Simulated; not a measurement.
Relaxed bulk LaSi2, space group I4_1/amd (No. 141):

```cif
data_structure
_symmetry_space_group_name_H-M 'I4_1/amd:1'
_symmetry_Int_Tables_number 141
_cell_length_a 4.3312
_cell_length_b 4.3312
_cell_length_c 13.9107
_cell_angle_alpha 90.000
_cell_angle_beta 90.000
_cell_angle_gamma 90.000
_cell_volume 260.96
loop_
_atom_site_label
_atom_site_type_symbol
_atom_site_symmetry_multiplicity
_atom_site_Wyckoff_symbol
_atom_site_fract_x
_atom_site_fract_y
_atom_site_fract_z
_atom_site_occupancy
La1 La 4 a 0.00000 0.00000 0.00000 1
Si1 Si 8 e 0.00000 0.00000 0.41520 1
```

Miller indices refer to the conventional cell of I4_1/amd (No. 141), a = 4.331 Å, b = 4.331 Å, c = 13.911 Å, α = 90.00°, β = 90.00°, γ = 90.00°.

The (110) slab of 7 planes, 9.2 Å thick with 15 Å of vacuum as cut; outer planes LaSi2 (top) and LaSi2 (bottom).

The calculation used an electronic-structure code, DFT PBE, scalar-relativistic, plane waves, PAW. Settings: cutoff 420 eV, Γ-centred mesh 6×5×1 on the computed 21-atom cell, Gaussian smearing of 0.10 eV; no spin polarisation. The cell repeats along c with a dipole correction in the vacuum.

With the atoms at the bulk's places:

For the slab as cut, the surface energy (mean of both faces) is 0.84 J/m². The work function is 3.38 eV.

Q: What changes when all atoms relax?

A: The energy falls by 0.057 J/m² a face, and the largest move is 0.15 Å.

For the relaxed slab, the surface energy (mean of both faces) is 0.79 J/m² and the work function is 3.50 eV.

| plane (bottom to top) | atoms | spacing to next, bulk (Å) | relaxed (Å) | change (%) | rumpling (Å) |
| --- | --- | --- | --- | --- | --- |
| 1 | LaSi2 | 1.531 | 1.392 | -9.1 | 0.084 |
| 2 | LaSi2 | 1.531 | 1.581 | +3.3 | 0.181 |
| 3 | LaSi2 | 1.531 | 1.534 | +0.2 | 0.064 |
| 4 | LaSi2 | 1.531 | 1.532 | 0.0 | 0.000 |
| 5 | LaSi2 | 1.531 | 1.581 | +3.2 | 0.062 |
| 6 | LaSi2 | 1.531 | 1.394 | -9.0 | 0.179 |
| 7 | LaSi2 |  |  |  | 0.089 |

Slabs this thin can still miss converged surface energies by a few hundredths of a J/m² and work functions by about a tenth of an eV.

Spin-orbit coupling is left out, which matters for the bands of heavy elements.

Worked out: the slab's 21 atoms lie 4.177 eV above the same atoms in the bulk. Shared over two faces of 42.60 Å² this is 49.0 meV/Å², and 1 eV/Å² is 16.02 J/m², which gives 0.79 J/m². The top two spacings change in opposite senses (-9.0 and +3.2 %). The top plane, flat in the bulk, buckles with Si 0.09 Å above La.

Wall times, where recorded: PBE single point (2 runs, 6 to 21 atoms), 7.1 to 42 s each; PBE cell relaxation (6 atoms), 63 s; PBE relaxation (21 atoms), 4.9 min. They ran on 4 threads of Arm Neoverse V2. Launch command: `dft run input.yaml --threads 4 --pin off --max-ram 10240MiB --backend cpu --events-out ev --progress --plain --runs-dir out`. The times give a sense of scale, and aren't a controlled comparison. The hosts were shared, so the times are rough. The program was a development build.
